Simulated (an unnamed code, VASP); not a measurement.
**Rh: VASP beside the unnamed code**

```xyz
2
Lattice="2.6892 0.0000 0.0000 -1.3446 2.3289 0.0000 0.0000 0.0000 4.3915" Properties=species:S:1:pos:R:3 pbc="T T T"
Rh    0.0000    1.5526    1.0979
Rh    1.3446    0.7763    3.2936
```

The cell was built by a generator and needn't be a form met in nature.

Alike in both runs: task relaxation of cell and atoms; functional BLYP; k mesh 13 × 13 × 7; occupations fermi-dirac, width 0.1 eV; no spin polarisation.

|  | VASP | unnamed code |
| --- | --- | --- |
| version | VASP 6.6.1 | unnamed code |
| potentials or method | VASP PAW PBE potentials, release 64 (Rh_pv) | plane waves (420 eV) with PAW, scalar-relativistic |
| plane-wave cutoff (eV) | 600 | 420 |
| valence electrons in the cell | 30 | 34 |

|  | VASP | unnamed code | unnamed code less VASP |
| --- | --- | --- | --- |
| relaxed volume (Å³/atom) | 14.94 | 14.91 | -0.030 |
| relaxed cell length with the largest relative difference (Å) | 4.470 | 4.466 | -0.0038 |
| energy change over the relaxation (meV/atom) | -75 | -71 | +3.8 |

The two sets of potentials don't hold the same shells in valence.

Caveats: the PAW data sets were made with another functional, which shifts forces and pressure a little (VASP).

Run times:

- unnamed code: 7.9 s of wall time on 2 threads of an Arm Neoverse V2.

Each time is that of a single run on a shared host, so it is rough. The unnamed code's time covers its whole relaxation, of 8 steps. The unnamed code was a development build.
